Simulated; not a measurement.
Level of theory: DFT PBE, scalar-relativistic, plane waves, PAW. All cells share a 420 eV cutoff and Γ-centred k meshes spaced at most about 0.3 Å⁻¹ (about 0.25 or finer for metals, 2π included). No spin polarisation.

Temperature and zero-point effects are left out.

Task: Order these relaxed structures of W3C by energy, lowest first, with the energy over the lowest of them.
1.

Space group R-3c:H (No. 167). a = 5.145 Å, b = 5.145 Å, c = 14.231 Å, α = 90.00°, β = 90.00°, γ = 120.00°
| atom | site | symmetry | x | y | z |
| --- | --- | --- | --- | --- | --- |
| W | 18e | .2 | 0.3234 | 0.0000 | 0.2500 |
| C | 6b | -3. | 0.0000 | 0.0000 | 0.0000 |

2.

Space group Cmcm (No. 63). a = 5.556 Å, b = 14.467 Å, c = 2.778 Å, α = 90.00°, β = 90.00°, γ = 90.00°
| atom | site | symmetry | x | y | z |
| --- | --- | --- | --- | --- | --- |
| W | 4c | m2m | 0.5000 | 0.2575 | 0.2500 |
| W | 8g | ..m | 0.2364 | 0.0864 | 0.2500 |
| C | 4c | m2m | 0.0000 | 0.3560 | 0.2500 |

Result: 1 (0 meV/atom), 2 (405 meV/atom). Counting W atoms around C (those within 1.25 times the shortest such distance or 1.15 times the sum of covalent radii, 1.27 where that leaves under three): cell 1 has C 6; cell 2 has C 6. Both come from invented guesses. Even the lowest of the cells shown lies +0.04 eV/atom against the elements.

These runs have no spin–orbit coupling, which can matter for W. Cells relaxed within their symmetry can be saddle points. Some structure types and database cells were kept out of the candidates from the start, so a known form may be missing.
